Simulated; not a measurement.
All numbers below come from an electronic-structure code, DFT PBE, scalar-relativistic, plane waves, PAW. Settings: cutoff 420 eV, Γ-centred meshes spaced at most about 0.3 Å⁻¹, and about 0.25 Å⁻¹ or finer for metals (2π included), Gaussian smearing. No spin polarisation.

All energies are static (0 K, no zero-point motion).

Compare these two cells of PC₄, each relaxed at this level.

1.

```yaml
crystal:
  lattice:
    - [-1.45648, 1.45648, 5.56609]
    - [1.45648, -1.45648, 5.56609]
    - [1.45648, 1.45648, -5.56609]
  atoms:
    - { symbol: P, position: [0.00000, 0.00000, 0.00000] }
    - { symbol: C, position: [0.25000, 0.75000, 0.50000] }
    - { symbol: C, position: [0.75000, 0.25000, 0.50000] }
    - { symbol: C, position: [0.18510, 0.18510, 0.00000] }
    - { symbol: C, position: [0.81490, 0.81490, 0.00000] }
```

2.

```yaml
crystal:
  lattice:
    - [-3.19891, 3.19891, 1.22952]
    - [3.19891, -3.19891, 1.22952]
    - [3.19891, 3.19891, -1.22952]
  atoms:
    - { symbol: P, position: [0.00000, 0.00000, 0.00000] }
    - { symbol: C, position: [0.78535, 0.21465, 0.00000] }
    - { symbol: C, position: [0.21465, 0.78535, 0.00000] }
    - { symbol: C, position: [0.21465, 0.21465, 0.42930] }
    - { symbol: C, position: [0.78535, 0.78535, 0.57070] }
```

Question: Which form is favoured at zero pressure, and by what margin per atom?

Answer: Cell 2 is lower, by 1.32 eV/atom. Cell 1 has space group I4/mmm (No. 139), 9.4 Å³/atom and no gap on its mesh; cell 2 has space group I4/mmm (No. 139), 10.1 Å³/atom and no gap. Counting C atoms around P (those within 1.25 times the shortest such distance or 1.15 times the sum of covalent radii, 1.27 where that leaves under three), cell 1 has P 2 and cell 2 has P 4. Cell 1 holds C–C nets (shortest 1.63 Å); cell 2 holds P–P chains (shortest 2.46 Å) and C–C chains (shortest 1.39 Å). The lower one is the more open, so pressure narrows the difference. Even the lower one lies +0.60 eV/atom against the reference forms of the elements (uncorrected), so neither is stable at this level. In cell 1, P is surrounded by 2 C at 2.06 Å; around C on a site of symmetry -4m2 lie 4 C at 1.63 Å and 4 C at 2.06 Å; C on a site of symmetry 4mm has 4 C at 1.63 Å and 1 P at 2.06 Å. In cell 2, P is surrounded by 4 C at 1.94 Å and 2 P at 2.46 Å; around C lie 2 C at 1.39 Å and 1 P at 1.94 Å. Both come from invented guesses. The lowest form computed isn't among them: it has space group P6/mmm (No. 191), 14.1 Å³/atom and lies 0.41 eV/atom below the best shown.

In I4/mmm at 9.4 Å³/atom, I4/mmm at 10.1 Å³/atom an odd number of electrons in the primitive cell allows no gap without spin; a larger cell or a magnetic state could open one. Cells relaxed within their symmetry can be saddle points. Some types were kept out of the candidates beforehand, so the set may lack a known form.
